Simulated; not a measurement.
All numbers below come from DFT PBE, scalar-relativistic, plane waves, PAW. All cells share a 420 eV cutoff and Γ-centred k meshes spaced at most about 0.3 Å⁻¹ (about 0.25 or finer for metals, 2π included). No spin polarisation.

These are static total energies at zero pressure.

**Question.** Order these relaxed structures of In₂Te₂S by energy, lowest first, with the energy over the lowest of them.
A.

```
CELL_PARAMETERS angstrom
4.67164 0.00000 0.00000
-2.33582 4.04576 0.00000
0.00000 0.00000 7.99321
ATOMIC_POSITIONS crystal
In 0.00000 0.00000 0.72695
In 0.00000 0.00000 0.27305
Te 0.66667 0.33333 0.50000
Te 0.33333 0.66667 0.00000
S 0.66667 0.33333 0.00000
```

B.

```
CELL_PARAMETERS angstrom
-2.98153 2.98153 4.13507
2.98153 -2.98153 4.13507
2.98153 2.98153 -4.13507
ATOMIC_POSITIONS crystal
In 0.31462 0.31462 0.00000
In 0.68538 0.68538 0.00000
Te 0.75000 0.25000 0.50000
Te 0.25000 0.75000 0.50000
S 0.00000 0.00000 0.00000
```

**Answer.** A (0 meV/atom), B (33 meV/atom). Forms: A P-6m2; B I4/mmm. Counting S or Te atoms around In (for each partner element, those within 1.25 times its shortest distance or 1.15 times the sum of covalent radii, where it is the nearest in units of that sum or under 1.3): A has In 6; B has In 5. Both come from invented guesses. The lowest form computed isn't among them: it has space group P-3m1 (No. 164), 31.1 Å³/atom and lies 278 meV/atom below the best shown.

These runs have no spin–orbit coupling, which can matter for Te. Cells relaxed within their symmetry can be saddle points. Some structure types and database cells were kept out of the candidates from the start, so a known form may be missing.
